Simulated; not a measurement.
Relaxed sheet of GeSO (a trial structure of the 1T type):

```
CELL_PARAMETERS angstrom
3.17128 0.00000 0.00000
-1.58564 2.74641 0.00000
0.00000 0.00000 32.00000
ATOMIC_POSITIONS crystal
Ge 0.00000 0.00000 0.50525
O 0.33333 0.66667 0.53439
S 0.66667 0.33333 0.46036
```

The calculation used an electronic-structure code, DFT PBE+D3(BJ), scalar-relativistic, plane waves, PAW. Cutoff 420 eV; k points 15×15×1 on the computed 3-atom cell (Γ-centred); Gaussian smearing, width 0.02 eV; no spin polarisation. No periodic images along c.

Atoms relax at each strain; stress is positive in compression. Unstrained: gap 0.58 eV, thickness 2.369 Å.

Under strain along x (y held):

| strain (%) | ΔE (meV/cell) | σxx (N/m) | σyy (N/m) | gap | thickness (Å) |
| --- | --- | --- | --- | --- | --- |
| -2 | 11.2 | 2.14 | 0.96 | 0.40 eV | 2.390 |
| +2 | ? | ? | ? | ? | ? |
| +5 | 51.9 | -3.43 | -1.81 | 0.64 eV | 2.323 |

Question: Fill in the missing row.

Answer: ΔE (meV/cell): 9.4, σxx (N/m): -1.65, σyy (N/m): -0.84, gap: 0.57 eV, thickness (Å): 2.350.

An odd mesh misses points on the zone edge, so a gap read on it can be too wide. Gaps are read on the k points sampled, so a band crossing between them can be missed.

Wall-clock times with 3 atoms in the input, where recorded: PBE+D3(BJ) cell relaxation, 55 s; PBE+D3(BJ) relaxation (3 runs), 3.6 to 4.8 min each. They ran on one thread (processor not recorded). This isn't a like-for-like benchmark. The program was a development build.
